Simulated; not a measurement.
Ca2Al2O3 under compression: one row to predict

The structure comes from a proposed guess, relaxed at this level; another structure or a mixture of phases may lie lower.

The calculation used an electronic-structure code, DFT PBE, scalar-relativistic, plane waves, PAW. The final run on the 14-atom cell used 420 eV, a Γ-centred 6×6×6 mesh, 0.10 eV smearing and no spin polarisation.

```xyz
14
Lattice="-3.7039 3.7039 3.7039 3.7039 -3.7039 3.7039 3.7039 3.7039 -3.7039" Properties=species:S:1:pos:R:3 pbc="T T T"
Ca    1.8481   -1.8481    1.8558
Ca    1.8558    1.8481   -1.8481
Ca   -1.8481    1.8558    1.8481
Ca    1.8481    1.8481    1.8481
Al   -0.0044    3.6996    0.0044
Al    0.0044   -0.0044    3.6996
Al    3.6996    0.0044   -0.0044
Al    0.0044    0.0044    0.0044
O     1.8520    0.1955    3.7039
O     3.5084    3.7039   -1.8520
O     0.1955    3.7039    1.8520
O    -1.8520    3.5084    3.7039
O     3.7039   -1.8520    3.5084
O     3.7039    1.8520    0.1955
```

The cell was set to several volumes, with shape and atoms relaxed at each where symmetry leaves them free. Pressure is positive in compression, and energies count from the lowest row. No row has a gap on its mesh.

```
row  V (Å³/atom)  P (GPa)  ΔE (meV/atom)
  1       12.776    11.45           55.5
  2       13.212        ?              ?
  3       13.647     4.78           12.4
  4       14.083     2.22            3.0
  5       14.519     0.00            0.0
  6       14.954    -1.83            2.5
  7       15.390    -3.42            9.6
  8       15.970    -5.23           25.4
```

Problem. Find B = −V·ΔP/ΔV from rows 4 and 6 and from rows 1 and 3, and from the two its slope B′ and its value B0 at zero pressure.

Solution. Rows 4 and 6 give −(14.083 + 14.954)/2 × (-1.83 − (2.22))/(14.954 − 14.083) = 67.5 GPa at a mean pressure of 0.20 GPa. Rows 1 and 3 give −(12.776 + 13.647)/2 × (4.78 − (11.45))/(13.647 − 12.776) = 101.2 GPa at a mean pressure of 8.12 GPa. So B′ = (101.2 − 67.5)/(8.12 − (0.20)) = 4.26 and B0 = 67.5 − 4.26 × (0.20) = 66.6 GPa. A third-order Birch–Murnaghan fit to all the energies gives B0 = 67.1 GPa and B′ = 4.3.

Problem. Estimate the pressure and energy of row 2.

Solution. From row 5, V0 = 14.519 × (1 + (0.00)/66.6) = 14.519 Å³/atom. Murnaghan's form P = (B0/B′)·[(V0/V)^B′ − 1] gives (66.6/4.26) × [(14.519/13.212)^4.26 − 1] = 7.73 GPa; the computed pressure is 7.81 GPa, so the estimate is off by -0.08 GPa. The work of compression from row 3, with the mean of the two pressures, gives ΔE = 12.4 + (7.73 + 4.78)/2 × (13.647 − 13.212)/160.2 × 1000 = 29.4 meV/atom (1 eV/Å³ = 160.2 GPa); the computed value is 29.4 meV/atom.

The zero gap may come from the functional, which often closes small gaps, or the cell may be a true semimetal. All volumes keep the k mesh of the relaxed cell. A later test with randomly moved atoms came back to the same energy, though modes that don't fit the test's cell weren't probed.

Wall time of the runs with 14 atoms in the input, where recorded: PBE cell relaxation (2 runs), 19 to 51 s each; PBE relaxation (7 runs), 41 to 63 s each. They ran on one thread of Intel Xeon 6975P-C (Granite Rapids). Launch command: `dft run input.yaml --threads 1 --pin off --max-ram 2560MiB --backend cpu --events-out ev --progress --plain --runs-dir out`. The times give a sense of scale, and aren't a controlled comparison. The hosts were shared, and the program was a development build.
